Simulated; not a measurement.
Computed with an electronic-structure code, DFT PBE, scalar-relativistic, plane waves, PAW. Settings: cutoff 420 eV, Γ-centred meshes spaced at most about 0.3 Å⁻¹, and about 0.25 Å⁻¹ or finer for metals (2π included), Gaussian smearing. Spin is collinear in cells that carry moments; the others ran without spin or lost their moments.

Each guess is relaxed in cell and atoms at zero pressure, on a coarse mesh first where it starts far from rest and then on a converged one. The steps can't lower the symmetry of the start, but it can rise. Energies are static (0 K, no zero-point motion).

Two unrelaxed guesses for ScS4:

A.

```xyz
5
Lattice="4.8365 0.0000 0.0000 -2.4183 4.1885 0.0000 0.0000 0.0000 5.9193" Properties=species:S:1:pos:R:3 pbc="T T T"
Sc    0.0000    0.0000    2.9597
S     2.4182    0.0000    2.9597
S    -1.2091    2.0943    2.9597
S     1.2091    2.0943    2.9597
S     0.0000    0.0000    0.0000
```

B.

```xyz
5
Lattice="4.8435 0.0000 0.0000 0.0000 4.8435 0.0000 0.0000 0.0000 4.8435" Properties=species:S:1:pos:R:3 pbc="T T T"
Sc    0.0000    0.0000    0.0000
S     2.4218    0.0000    0.0000
S     0.0000    2.4218    0.0000
S     0.0000    0.0000    2.4218
S     2.4218    2.4218    2.4218
```

Question: Do they relax into the same structure? If not, which is lower?

Answer: No. A ends lower, by 0.40 eV/atom. A: P6/mmm at 24.0 Å³/atom → P6/mmm at 23.8 Å³/atom; B: Pm-3m at 22.7 Å³/atom → Pm-3m at 23.9 Å³/atom. Counting S atoms around Sc (those within 1.25 times the shortest such distance or 1.15 times the sum of covalent radii, 1.27 where that leaves under three), the end of A has Sc 8 and the end of B has Sc 6. End of A. Conventional cell: a = 5.250 Å, c = 4.979 Å. Around Sc lie 8 S at 2.49–2.63 Å; S on a site of symmetry mmm has 2 Sc at 2.63 Å and 4 S at 2.63 Å; S on a site of symmetry 6/mmm has 2 Sc at 2.49 Å. End of B. Conventional cell: a = 4.923 Å. Sc is surrounded by 6 S at 2.46 Å; S on a site of symmetry 4/mmm is surrounded by 2 Sc at 2.46 Å and 12 S at 3.48 Å; S on a site of symmetry m-3m has 12 S at 3.48 Å (long against the sum of covalent radii).

Ends held by symmetry can be saddle points. Neither end is the lowest form computed: that has space group P4/nbm (No. 125) and lies 0.54 eV/atom below the better end. In P6/mmm an odd number of electrons in the primitive cell allows no gap without spin; a larger cell or a magnetic state could open one. A magnetic state wasn't ruled out in cells without spin, among them P6/mmm. The magnetic state reached may not be the lowest. Some candidate types were left out of the draw beforehand, so a known form may be missing.
